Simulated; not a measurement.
## HgS, one cell by several methods

```yaml
crystal:
  lattice:
    - [3.77972, 0.00000, 0.00000]
    - [-1.88986, 3.27333, 0.00000]
    - [0.00000, 0.00000, 6.52485]
  atoms:
    - { symbol: Hg, position: [0.00000, 0.00000, 0.00000] }
    - { symbol: Hg, position: [0.00000, 0.00000, 0.50000] }
    - { symbol: S, position: [0.33333, 0.66667, 0.25000] }
    - { symbol: S, position: [0.66667, 0.33333, 0.75000] }
```

Atom numbers follow the list: Hg1, Hg2, S3, S4.

The cell was built from the NiAs type and relaxed in the same program, and has space group P6_3/mmc; it needn't be a known or the stable phase.

Spin–orbit coupling is left out, though it moves levels of the heavy atoms by tenths of an eV or more.

All numbers are computed: DFT, LDA, PAW with the program's default frozen-core files, scalar-relativistic; DFT, LDA, all-electron PAW with datasets made for the crystal, scalar-relativistic; DFT, LDA, all-electron LAPW, scalar-relativistic.

For PAW: a Γ-centred 11×11×6 k mesh, Fermi–Dirac smearing of 0.03 eV, cutoff 420 eV, no spin polarisation; the PAW files were made with PBE, and the program remakes their frozen cores for this functional. The crystal-made all-electron datasets (AE datasets) take a cutoff of 260 eV at this cell. LAPW targets a basis error of 1 meV/atom. The runs share mesh, smearing and spin set-up. Plane-wave (PAW) pressures include the program's estimate of the Pulay term.

Stress and pressure are positive in compression.

No spin–orbit coupling: at heavy atoms the gradients can be off by tens of per cent for that reason.

In a metal, gradients converge slowly with the k mesh: the values move by tens of per cent from one mesh to another, at times in sign, so only the comparison on one mesh counts.

Levels count from the Fermi level.

```tsv
quantity	PAW	AE datasets	LAPW
pressure (GPa)	0.00	0.01	0.01
highest filled level at Γ (eV)	-1.135	-1.135	-1.135
lowest empty level at Γ (eV)	0.164	0.164	0.164
highest filled level at L (eV)	-1.389	-1.389	-1.389
lowest empty level at L (eV)	0.515	0.514	0.514
highest filled level at A (eV)	-0.569	-0.569	-0.569
lowest empty level at A (eV)	2.067	2.067	2.067
field gradient Vzz at Hg1 (10²¹ V/m²)	-2.04	-2.02	–
field gradient Vzz at S3 (10²¹ V/m²)	3.59	3.60	–
```

PAW's pressure differs from the LAPW value by about 0.01 GPa or less.

Timing: 3 timed runs behind this (inputs of 4 atoms) needed 19 to 50 s of wall time each, on one thread of Intel Xeon 6975P-C (Granite Rapids). Launch command: `dft run input.yaml --threads 1 --pin off --max-ram 3072MiB --backend cpu --events-out ev --progress --plain --runs-dir out`. The hosts were shared with other jobs. The program was a development build.
